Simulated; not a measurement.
# An O–O split interstitial in spinel ZnAl2O4, 57 atoms, charge 0, part 2 of 2

unnamed code, PAW. The steps go on from the part before.

### Step 3. HSE06 on the final geometry

in.yaml

```yaml
crystal:
  lattice:
    - [8.090807, 0.000000, 0.000000]
    - [0.000000, 8.090807, 0.000000]
    - [0.000000, 0.000000, 8.090807]
  atoms:
    - { symbol: Zn, position: [0.864866, 0.374664, 0.377446] }
    - { symbol: Zn, position: [0.374300, 0.865148, 0.377401] }
    - { symbol: Zn, position: [0.373271, 0.373662, 0.880144] }
    - { symbol: Zn, position: [0.120453, 0.120837, 0.120015] }
    - { symbol: Zn, position: [0.878568, 0.878955, 0.875041] }
    - { symbol: Zn, position: [0.653744, 0.654116, 0.105314] }
    - { symbol: Zn, position: [0.622090, 0.127725, 0.624245] }
    - { symbol: Zn, position: [0.127332, 0.622476, 0.624269] }
    - { symbol: Al, position: [0.498735, 0.995328, 0.998415] }
    - { symbol: Al, position: [0.746125, 0.246360, 0.999103] }
    - { symbol: Al, position: [0.752210, 0.002162, 0.253426] }
    - { symbol: Al, position: [0.994926, 0.499129, 0.998385] }
    - { symbol: Al, position: [0.245962, 0.746519, 0.999089] }
    - { symbol: Al, position: [0.002213, 0.002574, 0.500843] }
    - { symbol: Al, position: [0.503814, 0.504284, 0.513134] }
    - { symbol: Al, position: [0.249360, 0.249744, 0.499077] }
    - { symbol: Al, position: [0.233475, 0.491680, 0.245236] }
    - { symbol: Al, position: [0.491356, 0.233841, 0.245302] }
    - { symbol: Al, position: [0.753175, 0.753550, 0.507027] }
    - { symbol: Al, position: [0.250608, 0.999844, 0.749536] }
    - { symbol: Al, position: [0.752011, 0.500572, 0.753169] }
    - { symbol: Al, position: [0.001795, 0.752569, 0.253420] }
    - { symbol: Al, position: [0.999456, 0.250969, 0.749548] }
    - { symbol: Al, position: [0.500214, 0.752432, 0.753212] }
    - { symbol: O, position: [0.512597, 0.005554, 0.236995] }
    - { symbol: O, position: [0.729614, 0.235051, 0.235132] }
    - { symbol: O, position: [0.511184, 0.222710, 0.006866] }
    - { symbol: O, position: [0.736482, 0.010300, 0.016735] }
    - { symbol: O, position: [0.005180, 0.512943, 0.236962] }
    - { symbol: O, position: [0.234607, 0.729984, 0.235103] }
    - { symbol: O, position: [0.009892, 0.736860, 0.016722] }
    - { symbol: O, position: [0.222297, 0.511588, 0.006806] }
    - { symbol: O, position: [0.015465, 0.015839, 0.736398] }
    - { symbol: O, position: [0.236815, 0.237193, 0.734526] }
    - { symbol: O, position: [0.013203, 0.238745, 0.514538] }
    - { symbol: O, position: [0.238391, 0.013581, 0.514526] }
    - { symbol: O, position: [0.253295, 0.253636, 0.265985] }
    - { symbol: O, position: [0.452803, 0.453140, 0.192200] }
    - { symbol: O, position: [0.487252, 0.269945, 0.478374] }
    - { symbol: O, position: [0.269456, 0.487594, 0.478381] }
    - { symbol: O, position: [0.513493, 0.513898, 0.742663] }
    - { symbol: O, position: [0.737232, 0.737570, 0.743944] }
    - { symbol: O, position: [0.517525, 0.743766, 0.526585] }
    - { symbol: O, position: [0.743255, 0.517862, 0.526467] }
    - { symbol: O, position: [0.772547, 0.772898, 0.270388] }
    - { symbol: O, position: [0.988390, 0.988770, 0.267010] }
    - { symbol: O, position: [0.989439, 0.766146, 0.489938] }
    - { symbol: O, position: [0.765783, 0.989822, 0.489938] }
    - { symbol: O, position: [0.762449, 0.263451, 0.764302] }
    - { symbol: O, position: [0.986444, 0.485716, 0.763595] }
    - { symbol: O, position: [0.981963, 0.262048, 0.985375] }
    - { symbol: O, position: [0.762826, 0.483859, 0.985190] }
    - { symbol: O, position: [0.263068, 0.762853, 0.764293] }
    - { symbol: O, position: [0.485350, 0.986876, 0.763630] }
    - { symbol: O, position: [0.483473, 0.763233, 0.985185] }
    - { symbol: O, position: [0.261662, 0.982352, 0.985380] }
    - { symbol: O, position: [0.551446, 0.552887, 0.297949] }
  symmetry: { detect: false }
kpoints:
  mp_grid: { grid: [1, 1, 1], shift: [0.25, 0.25, 0.25] }
hamiltonian:
  xc: hse06
scf:
  occupations: { method: fermi_dirac, width: 0.01 }
output:
  forces: true
  eigenvalues: true
  populations: true
  eigenstates: { kpoints: [[0.25, 0.25, 0.25]], e_range: [-6.0, 6.0], localisation: true }
```

The run is started by

```console
$ dft run in.yaml --threads 8 --pin off --max-ram 13300MiB --runs-dir r --events-out ev --progress --plain
```

What it wrote:

```text
Pseudopotentials: kind: paw
Functional definition: HSE06
  parameter a = 0.25
  parameter omega = 0.11/bohr
  exchange = pbe_x - a*pbe_x_sr(omega) + a*exact_x_sr(omega)
  correlation = pbe_c
Crystal: 57 atoms, lattice volume = 529.634 Å³
Basis set: ecut = 420 eV, 10395 PW (Γ), exchange–correlation on 120×120×120 points (8 copies of the dense FFT grid, shifted against one another)
Bands: 228, of which v1, the nominal top of the filled ones, is band 171 counted from 1 (170 counted from 0)
Symmetry: 1 space group operations
k-points: 1
Non-local potential: Zn, projectors of the file, l = 0: 2, l = 1: 2, l = 2: 3, l = 3: 1
Non-local potential: Al, projectors of the file, l = 0: 2, l = 1: 2, l = 2: 1
Non-local potential: O, projectors of the file, l = 0: 2, l = 1: 2, l = 2: 1
PAW form: soft (Blöchl's): semilocal exchange-correlation on the pseudo side does not see the compensation charge
PAW frozen core: Zn, regenerated for the run's functional, and the local potential with it (the file was generated under x = pbe(κ = 0.804, μ = 0.2195149727645171), c = pbe(β = 0.06672455060314922))
PAW frozen core: Al, regenerated for the run's functional, and the local potential with it (the file was generated under x = pbe(κ = 0.804, μ = 0.2195149727645171), c = pbe(β = 0.06672455060314922))
PAW frozen core: O, regenerated for the run's functional, and the local potential with it (the file was generated under x = pbe(κ = 0.804, μ = 0.2195149727645171), c = pbe(β = 0.06672455060314922))
PAW one-centre angular grid: Zn, 590 points (default); XC on 64 Gauss nodes
PAW one-centre angular grid: Al, 110 points (default); XC on 64 Gauss nodes
PAW one-centre angular grid: O, 110 points (default); XC on 96 Gauss nodes
Initial density: superposition of atomic densities (neutral atoms: chi_scale 0, normalization atom), corrected by the library's trained network
Initial wavefunctions: pseudopotential atomic-orbital guess
Functional: x = pbe(κ = 0.804, μ = 0.2195149727645171), c = pbe(β = 0.06672455060314922), warm-up for x = pbe(κ = 0.804, μ = 0.2195149727645171) + 0.25 (exact − pbe) at short range (hse, ω = 0.20786987370883472 Å⁻¹), c = pbe(β = 0.06672455060314922); HSE06 as pw.x's `hse` composes it (authors' and Libxc's form: `xc: wpbeh`)
SCF iter   1: F=—  HF=-53938.360233 eV  |F-HF|=—  |Δ(HF+E_count)|=         —  Δρ=2.70e-3  dr2=3.05e-2  ethr=1.77e-3  ⟨swp⟩=12.0  Hψ=1268  notcnv=0
preconditioner: auto → none  [insulator: Δε(μ)=4.454 eV  Ē_g=15.949 eV  σ=0.010 eV  W_gap=1.00  n_scr=146 (ndim 8)  ℏωp=29.8 eV  f_vac=0.000  D(μ)=0.00/eV (n_scr^D=0)]
SCF iter   2: F=—  HF=-53938.363736 eV  |F-HF|=—  |Δ(HF+E_count)|=   3.50e-3  Δρ=1.18e-3  dr2=4.00e-3  ethr=8.91e-6  ⟨swp⟩=8.0  Hψ=767  notcnv=0
SCF iter   3: F=-53938.364337 eV  HF=-53938.364377 eV  |F-HF|=3.96e-5  |Δ(HF+E_count)|=   6.41e-4  Δρ=5.21e-4  dr2=6.96e-4  ethr=1.17e-6  ⟨swp⟩=5.0  Hψ=607  notcnv=0
SCF 1 stopped early in 3 iterations: F = -53938.364337 eV  dr2 = 6.96e-4
Initial density: handed on by an earlier stage of this run
Initial wavefunctions: those handed on with the density
Functional: x = pbe(κ = 0.804, μ = 0.2195149727645171) + 0.25 (exact − pbe) at short range (hse, ω = 0.20786987370883472 Å⁻¹), c = pbe(β = 0.06672455060314922); HSE06 as pw.x's `hse` composes it (authors' and Libxc's form: `xc: wpbeh`)
Exchange kernel: α = 0.2500, screened, ω = 0.2079 Å⁻¹, Wigner–Seitz truncation, v(0) = 785.7326 eV·Å³, q-mesh 1×1×1, nearest image of the exchange supercell L = 8.09 Å, pair-density grid 40×40×40, without the augmentation charges, whose exchange is taken in its separable form (sized by the pseudopotential files, 54×54×54 at the most)
Frozen-core exchange: fock
SCF iter   1: F=—  HF=-53943.461433 eV  |F-HF|=—  |Δ(HF+E_count)|=         —  Δρ=1.68e-2  dr2=7.79e-1  ethr=2.03e-6  ⟨swp⟩=11.0  Hψ=1218  notcnv=0
preconditioner: auto → none  [insulator: Δε(μ)=6.441 eV  Ē_g=18.728 eV  σ=0.010 eV  W_gap=1.00  n_scr=146 (ndim 8)  ℏωp=29.8 eV  f_vac=0.000  D(μ)=0.00/eV (n_scr^D=0)]
SCF iter   2: F=—  HF=-53943.212445 eV  |F-HF|=—  |Δ(HF+E_count)|=   2.49e-1  Δρ=4.04e-3  dr2=6.15e-2  ethr=2.03e-6  ⟨swp⟩=5.0  Hψ=897  notcnv=0
SCF iter   3: F=—  HF=-53943.324079 eV  |F-HF|=—  |Δ(HF+E_count)|=   1.12e-1  Δρ=4.20e-3  dr2=4.26e-2  ethr=2.03e-6  ⟨swp⟩=5.0  Hψ=887  notcnv=0
SCF iter   4: F=—  HF=-53943.314696 eV  |F-HF|=—  |Δ(HF+E_count)|=   9.38e-3  Δρ=1.54e-3  dr2=7.37e-3  ethr=2.03e-6  ⟨swp⟩=4.0  Hψ=552  notcnv=0
iter 5 solved again at ethr=4.81e-8 eV; its pass at ethr=1.46e-6 eV (dr2=1.64e-4 eV) is discarded
SCF iter   5: F=—  HF=-53943.313736 eV  |F-HF|=—  |Δ(HF+E_count)|=   9.61e-4  Δρ=1.96e-4  dr2=6.26e-4  ethr=4.81e-8  ⟨swp⟩=4.0  Hψ=1051  notcnv=0
SCF iter   6: F=—  HF=-53943.319681 eV  |F-HF|=—  |Δ(HF+E_count)|=   5.95e-3  Δρ=5.29e-4  dr2=7.67e-4  ethr=4.81e-8  ⟨swp⟩=5.0  Hψ=830  notcnv=0
SCF iter   7: F=-53943.319238 eV  HF=-53943.319248 eV  |F-HF|=1.00e-5  |Δ(HF+E_count)|=   4.33e-4  Δρ=5.00e-5  dr2=1.12e-5  ethr=4.81e-8  ⟨swp⟩=4.0  Hψ=659  notcnv=0
SCF 2 stopped early in 7 iterations: F = -53943.319238 eV  dr2 = 1.12e-5
  Residual-converged pass: ⟨swp⟩=4.0  Hψ=571  notcnv=0  max |occ|·‖R‖ = 5.3e-6 eV (tolerance 6.7e-6 eV)  dr2=1.12e-5  dr2_onsite=1.61e-6  max |Δocc| = 0.0e0
hybrid outer 1: dexx = +1.572e-1 eV, tail = 3.42e-4 eV
SCF iter   1: F=—  HF=-53943.314314 eV  |F-HF|=—  |Δ(HF+E_count)|=         —  Δρ=5.41e-5  dr2=1.73e-5  ethr=5.00e-7  ⟨swp⟩=7.0  Hψ=574  notcnv=0
preconditioner: auto → none  [insulator: Δε(μ)=6.491 eV  Ē_g=18.616 eV  σ=0.010 eV  W_gap=1.00  n_scr=146 (ndim 8)  ℏωp=29.8 eV  f_vac=0.000  D(μ)=0.00/eV (n_scr^D=0)]
SCF iter   2: F=—  HF=-53943.314317 eV  |F-HF|=—  |Δ(HF+E_count)|=   3.85e-6  Δρ=2.42e-5  dr2=2.40e-6  ethr=4.37e-9  ⟨swp⟩=4.0  Hψ=647  notcnv=0
SCF iter   3: F=—  HF=-53943.314322 eV  |F-HF|=—  |Δ(HF+E_count)|=   4.99e-6  Δρ=1.25e-5  dr2=4.05e-7  ethr=5.36e-10  ⟨swp⟩=6.0  Hψ=620  notcnv=0
SCF iter   4: F=—  HF=-53943.314322 eV  |F-HF|=—  |Δ(HF+E_count)|=   1.11e-8  Δρ=4.97e-6  dr2=8.06e-8  ethr=1.08e-10  ⟨swp⟩=3.0  Hψ=446  notcnv=0
SCF iter   5: F=—  HF=-53943.314323 eV  |F-HF|=—  |Δ(HF+E_count)|=   2.08e-7  Δρ=4.49e-6  dr2=8.83e-8  ethr=1.30e-11  ⟨swp⟩=8.0  Hψ=698  notcnv=0
SCF iter   6: F=-53943.314323 eV  HF=-53943.314323 eV  |F-HF|=5.58e-9  |Δ(HF+E_count)|=   1.98e-8  Δρ=1.13e-6  dr2=5.99e-9  ethr=1.30e-11  ⟨swp⟩=4.0  Hψ=475  notcnv=0
SCF 3 converged in 6 iterations: F = -53943.314323 eV  dr2 = 5.99e-9
  Residual-converged pass: ⟨swp⟩=3.0  Hψ=409  notcnv=0  max |occ|·‖R‖ = 2.0e-6 eV (tolerance 2.4e-6 eV)  dr2=6.09e-9  dr2_onsite=1.25e-9  max |Δocc| = 0.0e0
hybrid outer 2: dexx = +5.546e-6 eV, tail = 6.55e-8 eV, Δε = 1.63e-3 eV (about 2.85e-5 eV left of the loop's levels), ΔF = 8.72e-3 eV/Å (tail 1.13e-3)
SCF iter   1: F=—  HF=-53943.314322 eV  |F-HF|=—  |Δ(HF+E_count)|=         —  Δρ=1.60e-6  dr2=8.05e-9  ethr=9.58e-11  ⟨swp⟩=12.0  Hψ=677  notcnv=0
SCF iter   2: F=-53943.314322 eV  HF=-53943.314322 eV  |F-HF|=8.37e-10  |Δ(HF+E_count)|=   2.13e-9  Δρ=6.42e-7  dr2=1.53e-9  ethr=2.55e-12 (applied; sched 2.30e-12)  ⟨swp⟩=4.0  Hψ=542  notcnv=0
SCF 4 converged in 2 iterations: F = -53943.314322 eV  dr2 = 1.53e-9
  Residual-converged pass: ⟨swp⟩=2.0  Hψ=398  notcnv=0  max |occ|·‖R‖ = 1.7e-6 eV (tolerance 2.9e-6 eV)  dr2=1.56e-9  dr2_onsite=9.63e-11  max |Δocc| = 0.0e0
[... from here the SCF cycle lines were not kept, up to the last twenty ...]
hybrid outer 3: dexx = +1.643e-9 eV, tail = 3.25e-9 eV, Δε = 4.59e-5 eV (about 1.27e-5 eV left of the loop's levels), ΔF = 1.18e-4 eV/Å (tail 1.66e-4)
NSCF: frozen V_eff on 1 k-points
hybrid SCF converged: 3 outer / 15 inner (+3 warm-up), last move |dexx| = 1.64e-9 eV, tail = 3.25e-9 eV
Stability not checked: this state was not tested for a lower state beside it, because the functional holds exact exchange (a hybrid, or Hartree-Fock), whose exchange loop this test does not read (fock_operator; see scf.lower_state_search)
Free energy (F): -53943.314322 eV
Harris-Foulkes:  -53943.314322 eV  (|F-HF|=8.37e-10)
Internal energy: -53943.314322 eV  (E = F + TS)
E sigma→0 (E₀):  -53943.314322 eV
Fermi energy:    10.025369 eV
--- Per-component energies (eV) ---
  E_band       = -46.371517
  E_kinetic    = 7406.246545
  E_local      = -25010.786432  (includes V_loc(G=0)·N_el)
  E_nonlocal   = 6683.833286
  E_hartree    = 10093.280963
  E_xc         = -3376.927851
  E_vxc        = -3231.753741  (∫ρ·V_xc dr)
  E_exx        = -1057.295364  (= α·E_x^exact, valence–valence)
  E_paw        = -27183.901098  (= ΣΔE_a)
  E_vpaw       = -3965.961948  (= ΣTr[D̂ρ^β])
  E_aug_tail   = 0.079204  (compensation charges beyond the density's cutoff)
  E_ewald      = -21501.371565
  E_core_change = 3.527989  (= ΣΔE_core)
  E_smearing   = -0.000000  (= −TS)
  E_closure    = 0.000001  (closes the sum)
  Σ components = -53943.314322   (vs F -53943.314322, Δ=0.00e0)
--- Forces (eV/Å), atoms counted from 1 ---
  atom   1  Zn     0.01252865     0.01360476    -0.00700755
  atom   2  Zn     0.01353679     0.01278999    -0.00625870
  atom   3  Zn     0.01209009     0.01163888     0.01151280
  atom   4  Zn     0.00045597     0.00023211     0.00721306
  atom   5  Zn     0.01546486     0.01568246    -0.01853523
  atom   6  Zn    -0.04138456    -0.04155932     0.00446914
  atom   7  Zn    -0.00892272    -0.01402562     0.00783505
  atom   8  Zn    -0.01366482    -0.00908581     0.00752168
  atom   9  Al    -0.02452532     0.05002636    -0.02815452
  atom  10  Al     0.00004514     0.00171411    -0.00868318
  atom  11  Al     0.01545996    -0.03069920     0.00752785
  atom  12  Al     0.04946475    -0.02442176    -0.02787623
  atom  13  Al     0.00130103     0.00026408    -0.00862705
  atom  14  Al     0.00143944     0.00127751     0.00445607
  atom  15  Al     0.05896038     0.06079179     0.01171212
  atom  16  Al    -0.03292909    -0.03271058    -0.02112513
  atom  17  Al    -0.01389999     0.02957761    -0.05627410
  atom  18  Al     0.02841793    -0.01298918    -0.05671872
  atom  19  Al     0.00730988     0.00781102    -0.00550968
  atom  20  Al    -0.00109779    -0.00523152     0.00074501
  atom  21  Al     0.01783579    -0.01290954    -0.01825787
  atom  22  Al    -0.03178578     0.01562766     0.00735291
  atom  23  Al    -0.00503299    -0.00054699     0.00024972
  atom  24  Al    -0.01306478     0.01794252    -0.01790244
  atom  25  O      0.09885315     0.18205873    -0.10689547
  atom  26  O     -0.10682015    -0.15482215    -0.11665482
  atom  27  O      0.11973477    -0.19072608     0.11927866
  atom  28  O     -0.10719373     0.09368508     0.10933126
  atom  29  O      0.18144935     0.09850616    -0.10674058
  atom  30  O     -0.15418257    -0.10688083    -0.11689692
  atom  31  O      0.09350722    -0.10696396     0.10877629
  atom  32  O     -0.19031266     0.11915587     0.11918399
  atom  33  O      0.13076681     0.13097827    -0.13213099
  atom  34  O     -0.10177200    -0.10163548    -0.13138527
  atom  35  O      0.11879188    -0.12379912     0.12076716
  atom  36  O     -0.12356353     0.11853026     0.12060312
  atom  37  O      0.11780023     0.11849123     0.14780123
  atom  38  O      0.35233698     0.35828178     0.56239345
  atom  39  O     -0.10789885     0.12414727    -0.11556296
  atom  40  O      0.12502349    -0.10799031    -0.11488347
  atom  41  O      0.10689798     0.10678448    -0.21253863
  atom  42  O     -0.10456025    -0.10458531    -0.09078901
  atom  43  O      0.10641440    -0.12644013     0.18484751
  atom  44  O     -0.12632927     0.10640487     0.18451769
  atom  45  O      0.14104136     0.14118251     0.09102187
  atom  46  O     -0.12573736    -0.12562914     0.13083787
  atom  47  O     -0.11780718     0.12154444    -0.11657690
  atom  48  O      0.12137033    -0.11726485    -0.11677513
  atom  49  O      0.11196259     0.10837427     0.11207911
  atom  50  O     -0.13900008    -0.11926366     0.14380119
  atom  51  O     -0.12192104     0.11989769    -0.12665462
  atom  52  O      0.15428752    -0.10174272    -0.13963635
  atom  53  O      0.10874281     0.11193749     0.11271484
  atom  54  O     -0.11915340    -0.13906106     0.14385979
  atom  55  O     -0.10071451     0.15449711    -0.14016925
  atom  56  O      0.11987699    -0.12186095    -0.12669601
  atom  57  O     -0.51012722    -0.52084125    -0.29059145
  max |Σ_I F_I| component: 2.48e-4 eV/Å
--- Band table (eV) ---
  k-point 0: bands = ["-16.9312", "-14.0713", "-13.7503", "-13.7274", "-13.5449", "-13.2143", "-13.2002", "-13.0904", "-12.8408", "-12.4331", "-12.4234", "-12.3725", "-12.2508", "-12.2068", "-12.1453", "-12.1398", "-12.0826", "-12.0653", "-12.0320", "-12.0269", "-11.9392", "-11.9165", "-11.9048", "-11.8475", "-11.7975", "-11.7720", "-11.7472", "-11.7447", "-11.7288", "-11.6967", "-11.6771", "-11.6715", "-9.4230", "-1.0334", "-0.4962", "-0.3503", "-0.2941", "-0.2089", "-0.2078", "-0.1445", "-0.1068", "-0.1006", "-0.0601", "0.0127", "0.0885", "0.1416", "0.1425", "0.2063", "0.2353", "0.3085", "0.3238", "0.3704", "0.4540", "0.4692", "0.4901", "0.6347", "0.6639", "0.6853", "0.6903", "0.7622", "0.7914", "0.8068", "0.8689", "0.8989", "0.9098", "0.9159", "0.9425", "0.9467", "0.9720", "1.0105", "1.0568", "1.0736", "1.1070", "1.1339", "1.1423", "1.2023", "1.2391", "1.2700", "1.2897", "1.3240", "1.3867", "1.4303", "1.4647", "1.5070", "1.5149", "1.6057", "1.6651", "1.6953", "1.7163", "1.7785", "1.8914", "1.9094", "2.0448", "2.0941", "2.1723", "2.2097", "2.2881", "2.3298", "2.3870", "2.5352", "2.5805", "2.6441", "2.6495", "2.8070", "2.8437", "2.8936", "2.9567", "2.9992", "3.0222", "3.1274", "3.2468", "3.3542", "3.4314", "3.4584", "3.5104", "3.5262", "3.5505", "3.6307", "3.6540", "3.7786", "3.9311", "3.9322", "4.0223", "4.0309", "4.1319", "4.1616", "4.2633", "4.3027", "4.3122", "4.3941", "4.4219", "4.5282", "4.5414", "4.6994", "4.7188", "4.7269", "4.7757", "4.7769", "4.8174", "4.8759", "4.9002", "4.9187", "4.9867", "5.0174", "5.0768", "5.0887", "5.1203", "5.1219", "5.1396", "5.1917", "5.1998", "5.2150", "5.3322", "5.3658", "5.3877", "5.4365", "5.5728", "5.6116", "5.6935", "5.7124", "5.7407", "5.7527", "5.7744", "5.8342", "5.9341", "5.9377", "6.0158", "6.1641", "6.2541", "6.7181", "6.7799", "13.2708", "14.6619", "14.7083", "14.7562", "15.0374", "15.3711", "15.5585", "15.6321", "15.7938", "16.4881", "16.6504", "16.6533", "16.7246", "16.8161", "17.0043", "17.2654", "17.2957", "17.4837", "17.5099", "17.6812", "17.8300", "17.9766", "18.0898", "18.1874", "18.5899", "18.7038", "18.7965", "18.8000", "18.9436", "18.9499", "19.0261", "19.2822", "19.3507", "19.4463", "19.5225", "19.6011", "19.7120", "19.7364", "19.8640", "19.9298", "19.9845", "20.0606", "20.2169", "20.2541", "20.3476", "20.4500", "20.5584", "20.5636", "20.7155", "20.7760", "20.8295", "20.8535", "20.9011", "20.9706", "20.9866", "21.0792", "21.1465"]
--- Löwdin populations: 57 sites ---
  site symbol       q [e]
     0     Zn     10.4414
     1     Zn     10.4414
     2     Zn     10.4392
     3     Zn     10.4407
     4     Zn     10.4463
     5     Zn     10.4189
     6     Zn     10.4440
     7     Zn     10.4440
     8     Al      1.7442
     9     Al      1.7300
    10     Al      1.7427
    11     Al      1.7442
    12     Al      1.7300
    13     Al      1.7402
    14     Al      1.7389
    15     Al      1.7373
    16     Al      1.7227
    17     Al      1.7230
    18     Al      1.7290
    19     Al      1.7396
    20     Al      1.7393
    21     Al      1.7426
    22     Al      1.7396
    23     Al      1.7393
    24      O      6.9341
    25      O      6.9304
    26      O      6.9347
    27      O      6.9396
    28      O      6.9342
    29      O      6.9303
    30      O      6.9396
    31      O      6.9347
    32      O      6.9350
    33      O      6.9346
    34      O      6.9325
    35      O      6.9324
    36      O      6.9399
    37      O      6.4695
    38      O      6.9201
    39      O      6.9201
    40      O      6.9341
    41      O      6.9410
    42      O      6.9350
    43      O      6.9350
    44      O      6.9348
    45      O      6.9398
    46      O      6.9355
    47      O      6.9355
    48      O      6.9368
    49      O      6.9359
    50      O      6.9354
    51      O      6.9315
    52      O      6.9368
    53      O      6.9359
    54      O      6.9316
    55      O      6.9354
    56      O      6.5401
  spilling = 0.007980 (of n_electrons = 342.000000)
```

Run time: 47 s. Hardware: 8 threads of Intel Xeon 6975P-C, shared host; peak memory 2.6 GiB.

Spacing of the frontier levels at the single k point (¼, ¼, ¼): 6.49 eV (6.780 to 13.271 eV).

The states next to the gap (eigenstates.tsv), from the top filled level:

```
level (eV)  spin  filling  atoms sharing it  main element  its share  largest atom
     -0.53  both     2.00              36.5             O       0.84             –
     -0.06  both     2.00               6.5             O       0.87    O38 (0.27)
      0.00  both     2.00               3.9             O       0.93    O57 (0.45)
      6.49  both     0.00              46.7             O       0.59             –
```

On these atoms HSE06 leaves forces up to 0.78 eV/Å (on O57), as they were relaxed at another level of theory (and may have been on other k points).

### Step 4. What came out

This closing draws on all 2 parts.

| level | time | top filled to lowest empty (eV) |
| --- | --- | --- |
| PBEsol, relaxation | 18 s (8 CPU threads) | 4.36 |
| HSE06 | 47 s (8 CPU threads) | 6.49 |

| quantity | value |
| --- | --- |
| relaxation | 9 recorded steps, 7.62 eV gained |
| largest shift | 0.71 Å (O38) |

**In words.** The relaxation lowers the energy by 7.62 eV; the largest shift is 0.71 Å (O38). At the same k points, PBEsol gives a spacing 2.13 eV smaller than the 6.49 eV of HSE06. In a defect cell this spacing can involve defect levels, so it need not be the gap.
